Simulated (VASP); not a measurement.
# Si6Mo (Fm-3m) in VASP: notebook

One crystal, Si6Mo, is run at these levels: PBE; tasks: single point.

All numbers are computed with VASP 6.6.1; they aren't measurements. Logs are shortened: lines on timing, memory, paths and dates and some standing lists are left out, and cuts for length are marked.

## 1. The cell of the first run

It takes space group Fm-3m (No. 225, cubic). The conventional cell has a = 8.360 Å, b = 8.360 Å, c = 8.360 Å, α = 90.00°, β = 90.00°, γ = 90.00°. Around Si (site symmetry 4mm) lie 1 Mo at 2.44 Å and 4 Si at 2.47 Å. Mo (site symmetry m-3m) is surrounded by 6 Si at 2.44 Å.

The cell was built by a generator and needn't be a form met in nature.

## 2. Single point, PBE (random cell by space group and Wyckoff sites (Fm-3m, No. 225))

File INCAR:

```
SYSTEM = Si6Mo
PREC = Accurate ; ENCUT = 520
EDIFF = 1E-6 ; ISMEAR = 0
SIGMA = 0.1 ; LREAL = .False.
LASPH = .True. ; NELM = 80
ALGO = Normal ; ISIF = 2
LWAVE = .False. ; LCHARG = .False.
GGA = PE ; NBANDS = 28
```

File KPOINTS:

```
regular mesh
0
Gamma
  4 4 4
  0 0 0
```

File POSCAR:

```
Si6Mo
1.0
    0.0000000000      4.1797529720      4.1797529720
    4.1797529720      0.0000000000      4.1797529720
    4.1797529720      4.1797529720      0.0000000000
Si Mo
6 1
Direct
    0.7913956810      0.2086043190      0.2086043190
    0.2086043190      0.7913956810      0.7913956810
    0.2086043190      0.7913956810      0.2086043190
    0.7913956810      0.2086043190      0.7913956810
    0.2086043190      0.2086043190      0.7913956810
    0.7913956810      0.7913956810      0.2086043190
    0.5000000000      0.5000000000      0.5000000000
```

Potentials or basis: VASP PAW PBE potentials, release 64 (Si, Mo_sv).

Started as:

```console
$ cat potpaw_PBE.64/Si/POTCAR potpaw_PBE.64/Mo_sv/POTCAR > POTCAR
$ mpirun -np 1 vasp_std > vasp.out
```

OUTCAR:

```text
SYSTEM = Si6Mo
   PREC = Accurate
   ENCUT = 520
   EDIFF = 1E-6
   ISMEAR = 0
   LREAL = .False.
   LASPH = .True.
   NELM = 80
   ISIF = 2
   GGA = PE

 ion  position               nearest neighbor table
   1  0.791  0.209  0.209-   7 2.44   4 2.47   5 2.47   6 2.47   3 2.47
   2  0.209  0.791  0.791-   7 2.44   4 2.47   5 2.47   6 2.47   3 2.47
   3  0.209  0.791  0.209-   7 2.44   2 2.47   5 2.47   6 2.47   1 2.47
   4  0.791  0.209  0.791-   7 2.44   2 2.47   5 2.47   6 2.47   1 2.47
   5  0.209  0.209  0.791-   7 2.44   2 2.47   3 2.47   4 2.47   1 2.47
   6  0.791  0.791  0.209-   7 2.44   2 2.47   3 2.47   4 2.47   1 2.47
   7  0.500  0.500  0.500-   1 2.44   2 2.44   3 2.44   4 2.44   5 2.44   6 2.44

  LATTYP: Found a face centered cubic cell.
 ALAT       =     8.3595059440

  Lattice vectors:

 A1 = (   0.0000000000,   4.1797529720,   4.1797529720)
 A2 = (   4.1797529720,   0.0000000000,   4.1797529720)
 A3 = (   4.1797529720,   4.1797529720,   0.0000000000)

Analysis of symmetry for initial positions (statically):
=====================================================================
 Subroutine PRICEL returns:
 Original cell was already a primitive cell.

 Routine SETGRP: Setting up the symmetry group for a
 face centered cubic supercell.

 Subroutine GETGRP returns: Found 48 space group operations
 (whereof 48 operations were pure point group operations)
 out of a pool of 48 trial point group operations.

The static configuration has the point symmetry O_h .

Analysis of symmetry for dynamics (positions and initial velocities):
=====================================================================
 Subroutine PRICEL returns:
 Original cell was already a primitive cell.

 Routine SETGRP: Setting up the symmetry group for a
 face centered cubic supercell.

 Subroutine GETGRP returns: Found 48 space group operations
 (whereof 48 operations were pure point group operations)
 out of a pool of 48 trial point group operations.

The dynamic configuration has the point symmetry O_h .

 Subroutine INISYM returns: Found 48 space group operations
 (whereof 48 operations are pure point group operations),
 and found     1 'primitive' translations

----------------------------------------------------------------------------------------

                                     Primitive cell

  volume of cell :     146.0434

  direct lattice vectors                    reciprocal lattice vectors
     0.000000000  4.179752972  4.179752972    -0.119624294  0.119624294  0.119624294
     4.179752972  0.000000000  4.179752972     0.119624294 -0.119624294  0.119624294
     4.179752972  4.179752972  0.000000000     0.119624294  0.119624294 -0.119624294

  length of vectors
     5.911063340  5.911063340  5.911063340     0.207195356  0.207195356  0.207195356

  position of ions in fractional coordinates (direct lattice)
     0.791395681  0.208604319  0.208604319
     0.208604319  0.791395681  0.791395681
     0.208604319  0.791395681  0.208604319
     0.791395681  0.208604319  0.791395681
     0.208604319  0.208604319  0.791395681
     0.791395681  0.791395681  0.208604319
     0.500000000  0.500000000  0.500000000

  ion indices of the primitive-cell ions
   primitive index   ion index
                 1           1
                 2           2
                 3           3
                 4           4
                 5           5
                 6           6
                 7           7

----------------------------------------------------------------------------------------

 KPOINTS: regular mesh

Automatic generation of k-mesh.
 Grid dimensions read from file:
 generate k-points for:    4    4    4

 Generating k-lattice:

  Cartesian coordinates                     Fractional coordinates (reciprocal lattice)
    -0.029906074  0.029906074  0.029906074     0.250000000  0.000000000  0.000000000
     0.029906074 -0.029906074  0.029906074     0.000000000  0.250000000  0.000000000
     0.029906074  0.029906074 -0.029906074     0.000000000  0.000000000  0.250000000

  Length of vectors
     0.051798839  0.051798839  0.051798839

  Shift w.r.t. Gamma in fractional coordinates (k-lattice)
     0.000000000  0.000000000  0.000000000

 Subroutine IBZKPT returns following result:
 ===========================================

 Found      8 irreducible k-points:

 Following reciprocal coordinates:
            Coordinates               Weight
  0.000000  0.000000  0.000000      1.000000
  0.250000  0.000000  0.000000      8.000000
  0.500000  0.000000  0.000000      4.000000
  0.250000  0.250000  0.000000      6.000000
  0.500000  0.250000  0.000000     24.000000
 -0.250000  0.250000  0.000000     12.000000
  0.500000  0.500000  0.000000      3.000000
 -0.250000  0.500000  0.250000      6.000000
   k-points           NKPTS =      8   k-points in BZ     NKDIM =      8   number of bands    NBANDS=     28
   number of dos      NEDOS =    301   number of ions     NIONS =      7
   total plane-waves  NPLWV = 110592
   dimension x,y,z NGX =    48 NGY =   48 NGZ =   48
   dimension x,y,z NGXF=    96 NGYF=   96 NGZF=   96
   ions per type =               6   1
   NGX,Y,Z   is equivalent  to a cutoff of  13.50, 13.50, 13.50 a.u.
   NGXF,Y,Z  is equivalent  to a cutoff of  27.00, 27.00, 27.00 a.u.
 SYSTEM =  Si6Mo
   PREC   = accura    normal or accurate (medium, high low for compatibility)
   ISTART =      0    job   : 0-new  1-cont  2-samecut
   ICHARG =      2    charge: 1-file 2-atom 10-const
   ISPIN  =      1    spin polarized calculation?
   LNONCOLLINEAR =      F non collinear calculations
   LSORBIT =      F    spin-orbit coupling
   LASPH  =      T    aspherical Exc in radial PAW
   ENCUT  =  520.0 eV  38.22 Ry    6.18 a.u.  10.99 10.99 10.99*2*pi/ulx,y,z
   NELM   =     80;   NELMIN=  2; NELMDL= -5     # of ELM steps
   EDIFF  = 0.1E-05   stopping-criterion for ELM
   LREAL  =      F    real-space projection
   EDIFFG = 0.1E-04   stopping-criterion for IOM
   NSW    =      0    number of steps for IOM
   IBRION =     -1    ionic relax: 0-MD 1-quasi-New 2-CG
   NFREE  =      0    steps in history (QN), initial steepest desc. (CG)
   ISIF   =      2    stress and relaxation
   ISYM   =      2    0-nonsym 1-usesym 2-fastsym
   POTIM  = 0.5000    time-step for ionic-motion
   TEBEG  =    0.0;   TEEND  =   0.0 temperature during run
   PSTRESS=    0.0 pullay stress
   NELECT =      38.0000    total number of electrons
   NUPDOWN=      -1.0000    fix difference up-down
   EMIN   =  10.00;   EMAX   =-10.00  energy-range for DOS
   EFERMI =   0.00;   METHOD = LEGACY
   ISMEAR =     0;   SIGMA  =   0.10  broadening in eV -4-tet -1-fermi 0-gaus
   EFERMI_NEDOS =   21; number of points for ismear=-14 and -15
   IALGO  =     38    algorithm
   IMIX   =      4    mixing-type and parameters
     AMIX     =   0.40;   BMIX     =  1.00
     AMIX_MAG =   1.60;   BMIX_MAG =  1.00
  volume/ion in A,a.u.               =      20.86       140.79
  Fermi-wavevector in a.u.,A,eV,Ry     =   1.045142  1.975033 14.861948  1.092322
  Thomas-Fermi vector in A             =   2.179925
   LORBIT       =      0    0 simple, 1 ext, 2 COOP (PROOUT), +10 PAW based schemes
   GGA     = PE    functional components
   LHFCALC =     F    Hartree Fock is set to
   AEXX    =    0.0000 exact exchange contribution
   IVDW    =     0    specifies the selected vdW correction
   LEPSILON=     F    determine dielectric tensor
   LRPA    =     F    only Hartree local field effects (RPA)
 non-spin polarized calculation
 Gauss-broadening in eV      SIGMA  =   0.10
  energy-cutoff  :      520.00
  volume of cell :      146.04
 maximum number of plane-waves:      3972
 NGX is ok and might be reduce to    48
   NGX = 21   NGY = 21   NGZ = 21

 number of electron      38.0000002 magnetization

 Free energy of the ion-electron system (eV)
  ---------------------------------------------------
  ext. energy  EPLUGINS =         0.00000000
  ---------------------------------------------------
  free energy    TOTEN  =       -41.53330316 eV

  energy without entropy =      -41.51803220  energy(sigma->0) =      -41.52566768

 E-fermi :   5.6231     XC(G=0):  -9.4752

 val. band max:        5.3836274737   @ k =   0.2500   0.0000   0.0000
 cond. band min:       5.7014388250   @ k =   0.5000   0.2500   0.0000
 fundamental gap:      0.3178113512
 Fermi energy:         5.6231442483

 k-point     1 :       0.0000    0.0000    0.0000
  band No.  band energies     occupation
      1     -54.6430      2.00000
      2     -28.8288      2.00000
      3     -28.8288      2.00000
      4     -28.8288      2.00000
      5      -6.8279      2.00000
      6      -1.7350      2.00000
[... 20 lines left out ...]
     27       8.9720      0.00000
     28      11.0688      0.00000

 k-point     2 :       0.2500    0.0000    0.0000
  band No.  band energies     occupation
      1     -54.6430      2.00000
      2     -28.8289      2.00000
      3     -28.8288      2.00000
      4     -28.8288      2.00000
      5      -6.6710      2.00000
      6      -2.6802      2.00000
[... 20 lines left out ...]
     27       9.5721      0.00000
     28      10.1515      0.00000

 k-point     3 :       0.5000    0.0000    0.0000
  band No.  band energies     occupation
      1     -54.6430      2.00000
      2     -28.8290      2.00000
      3     -28.8288      2.00000
      4     -28.8288      2.00000
      5      -6.4816      2.00000
      6      -3.3258      2.00000
[... 120 lines left out ...]
      3     -28.8289      2.00000
      4     -28.8289      2.00000
      5      -6.4437      2.00000
      6      -2.7510      2.00000
[... 20 lines left out ...]
     27       8.4378      0.00000
     28      10.7230      0.00000

 k-point     8 :      -0.2500    0.5000    0.2500
  band No.  band energies     occupation
      1     -54.6430      2.00000
      2     -28.8289      2.00000
      3     -28.8289      2.00000
      4     -28.8289      2.00000
      5      -6.4196      2.00000
      6      -2.6781      2.00000
[... 20 lines left out ...]
     27       9.6627      0.00000
     28      10.0571      0.00000

------------------------ aborting loop because EDIFF is reached ----------------------------------------

  FORCE on cell =-STRESS in cart. coord.  units (eV):
  Direction    XX          YY          ZZ          XY          YZ          ZX
  --------------------------------------------------------------------------------------
  -------------------------------------------------------------------------------------
  Total       -0.0760680     -0.0760680     -0.0760680     -0.0000000      0.0000000      0.0000000
  in kB       -0.8345089     -0.8345089     -0.8345089     -0.0000000      0.0000000      0.0000000
  external PRESSURE =      -0.8345089 kB  Pullay stress =       0.0000000 kB

 VOLUME and BASIS-vectors are now :
 -----------------------------------------------------------------------------
  energy-cutoff  :      520.00
  volume of cell :      146.04
      direct lattice vectors                 reciprocal lattice vectors
     0.000000000  4.179752972  4.179752972    -0.119624294  0.119624294  0.119624294
     4.179752972  0.000000000  4.179752972     0.119624294 -0.119624294  0.119624294
     4.179752972  4.179752972  0.000000000     0.119624294  0.119624294 -0.119624294

 POSITION                                       TOTAL-FORCE (eV/Angst)
 -----------------------------------------------------------------------------------
      1.74383      4.17975      4.17975        -0.035061      0.000000      0.000000
      6.61568      4.17975      4.17975         0.035061      0.000000      0.000000
      4.17975      1.74383      4.17975         0.000000     -0.035061      0.000000
      4.17975      6.61568      4.17975         0.000000      0.035061      0.000000
      4.17975      4.17975      1.74383         0.000000      0.000000     -0.035061
      4.17975      4.17975      6.61568         0.000000      0.000000      0.035061
      4.17975      4.17975      4.17975        -0.000000     -0.000000      0.000000
 -----------------------------------------------------------------------------------
    total drift:                               -0.000000     -0.000000     -0.000000

  FREE ENERGIE OF THE ION-ELECTRON SYSTEM (eV)
  ---------------------------------------------------
  free  energy   TOTEN  =       -41.5333031562 eV

  energy  without entropy=      -41.5180321966  energy(sigma->0) =      -41.52566768
```

Run time: 75 s. Hardware: 1 thread of Intel Xeon Platinum 8175M at 2.50GHz (Skylake/Cascade Lake), shared host; peak memory 0.31 GiB.

Results:

```yaml
Free_energy: -41.5333 eV
Pressure: -0.1 GPa
Largest_force: 0.035 eV/Å
Band_gap_on_the_k_mesh: none (metal or under the smearing width)
```

Forces in eV/Å, atoms in the order of the input:
```
Si  -0.035  0.000  0.000
Si   0.035  0.000  0.000
Si   0.000 -0.035  0.000
Si   0.000  0.035  0.000
Si   0.000  0.000 -0.035
Si   0.000  0.000  0.035
Mo   0.000  0.000  0.000
```

Levels at points of the mesh, in eV from the Fermi level:
| k point | band 16 | band 17 | band 18 | band 19 | band 20 | band 21 | band 22 | band 23 |
| --- | --- | --- | --- | --- | --- | --- | --- | --- |
| (0.00, 0.00, 0.00) | -1.92 | -1.92 | 0.48 | 0.48 | 0.48 | 1.20 | 1.20 | 2.46 |
| (0.50, 0.00, 0.00) | -2.06 | -1.71 | -1.71 | -1.40 | -1.21 | 2.84 | 2.84 | 3.50 |
| (0.50, 0.50, 0.00) | -1.34 | -1.20 | -1.20 | -0.44 | 0.57 | 1.03 | 1.57 | 2.00 |

## 3. Single point, PBE (random cell by space group and Wyckoff sites (Fm-3m, No. 225))

File INCAR:

```
SYSTEM = Si6Mo
  PREC = Accurate
  ENCUT = 520
  EDIFF = 1E-6
  ISMEAR = 0
  SIGMA = 0.1
  LREAL = .False.
  LASPH = .True.
  NELM = 80
  ALGO = Normal
  ISIF = 2
  LWAVE = .False.
  LCHARG = .True.
  GGA = PE
  LELF = .True.
  LVHAR = .True.
  NBANDS = 28
```

File KPOINTS:

```
Automatic mesh
0
Gamma
  4 4 4
  0 0 0
```

File POSCAR:

```
Si6Mo
1.0
    0.0000000000      3.9226479500      3.9226479500
    3.9226479500      0.0000000000      3.9226479500
    3.9226479500      3.9226479500      0.0000000000
Si Mo
6 1
Direct
    0.7368433200      0.2631566800      0.2631566800
    0.2631566800      0.7368433200      0.7368433200
    0.2631566800      0.7368433200      0.2631566800
    0.7368433200      0.2631566800      0.7368433200
    0.2631566800      0.2631566800      0.7368433200
    0.7368433200      0.7368433200      0.2631566800
    0.5000000000      0.5000000000      0.5000000000
```

Potentials or basis: VASP PAW PBE potentials, release 64 (Si, Mo_sv).

Started as:

```console
$ cat potpaw_PBE.64/Si/POTCAR potpaw_PBE.64/Mo_sv/POTCAR > POTCAR
$ mpirun -np 1 vasp_std > vasp.out
```

Wall time 80 s (1 thread of Intel Xeon Platinum 8175M at 2.50GHz (Skylake/Cascade Lake), shared host); peak memory 0.25 GiB.

Results (log left out):

```yaml
Free_energy: -18.6580 eV
Pressure: 66.8 GPa
Largest_force: 17.980 eV/Å
Band_gap_on_the_k_mesh: none (metal or under the smearing width)
```

Forces in eV/Å, atoms in the order of the input:
```
Si  -17.980   0.000   0.000
Si   17.980   0.000   0.000
Si    0.000 -17.980   0.000
Si    0.000  17.980   0.000
Si    0.000   0.000 -17.980
Si    0.000   0.000  17.980
Mo    0.000   0.000   0.000
```

Levels at points of the mesh, in eV from the Fermi level:
```csv
k point,band 16,band 17,band 18,band 19,band 20,band 21,band 22,band 23
"(0.00, 0.00, 0.00)",-2.86,-2.86,-0.53,-0.53,-0.28,-0.28,-0.28,0.99
"(0.50, 0.00, 0.00)",-3.52,-2.34,-1.10,-1.10,1.23,1.95,1.95,2.60
"(0.50, 0.50, 0.00)",-1.39,-0.72,-0.30,0.47,0.83,1.03,1.03,1.49
```

Caveat: the pressure on the cell as given is tens of GPa; forces of over 1 eV/Å show positions far from the minimum, so gaps and moduli don't describe the material at rest.
